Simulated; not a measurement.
The guess for Ho4S was made by a generator: species swapped into a database cell of Co4H (P-3m1, No. 164), with Ho on the Co sites and S on the H sites. The dimensions are guesses.

```cif
data_structure
_symmetry_space_group_name_H-M 'P-3m1'
_symmetry_Int_Tables_number 164
_cell_length_a 3.4022
_cell_length_b 3.4022
_cell_length_c 10.9399
_cell_angle_alpha 90.000
_cell_angle_beta 90.000
_cell_angle_gamma 120.000
_cell_volume 109.67
loop_
_atom_site_label
_atom_site_type_symbol
_atom_site_symmetry_multiplicity
_atom_site_Wyckoff_symbol
_atom_site_fract_x
_atom_site_fract_y
_atom_site_fract_z
_atom_site_occupancy
Ho1 Ho 2 d 0.33333 0.66667 0.86586 1
Ho2 Ho 2 d 0.33333 0.66667 0.37680 1
S1 S 1 a 0.00000 0.00000 0.00000 1
```

The calculation used an electronic-structure code, DFT PBE, scalar-relativistic, plane waves, PAW, and for the lanthanide a 4f-in-core norm-conserving potential. Cutoff 690 eV, Gaussian smearing, Γ-centred meshes. Cell and atoms relax first on a coarse mesh, the cell is then made exact in the group found at 0.06 to 0.08 Å, and last on a converged mesh; the steps can't lower the symmetry of their start. No spin polarisation.

A guess keeps its type if space group and coordination stay and the shape of the cell changes little (axis ratios within about 15 %, angles within 6°); the volume may change.

Task: Does this structure survive the relaxation?

Result: It keeps its type. The symmetry stays P-3m1 (No. 164). The volume per atom grows by 26.6 %, from 21.9 to 27.8 Å³. The shortest distance goes from 2.45 Å (Ho–S) to 2.72 Å (Ho–S). The ratio c/a of the conventional cell changes by a factor of 1.02. Counting neighbours within 15 % of an atom's shortest distance, the start has Ho 3/12, S 6 and the end Ho 3/12, S 6.

The last run used a 12×12×4 mesh (in the run's order of axes) for its 5-atom cell and Gaussian smearing of 0.10 eV. A later test with randomly moved atoms came back to the same energy, though modes that don't fit the test's cell weren't probed.

The lanthanide is trivalent by construction, without f bands, f moments or other valences.

In counts of neighbours, a slash parts the counts of unlike sites.

Time and hardware: of two of the runs behind this (PBE cell relaxation; inputs of 5 atoms), the shorter needed 13 s of wall time and the longer 82 s, on one thread of Intel Xeon 6975P-C (Granite Rapids). Launch command: `dft run input.yaml --threads 1 --pin off --max-ram 2816MiB --backend cpu --events-out ev --progress --plain --runs-dir out`. The hosts were shared, so the times are rough. The program was a development build.
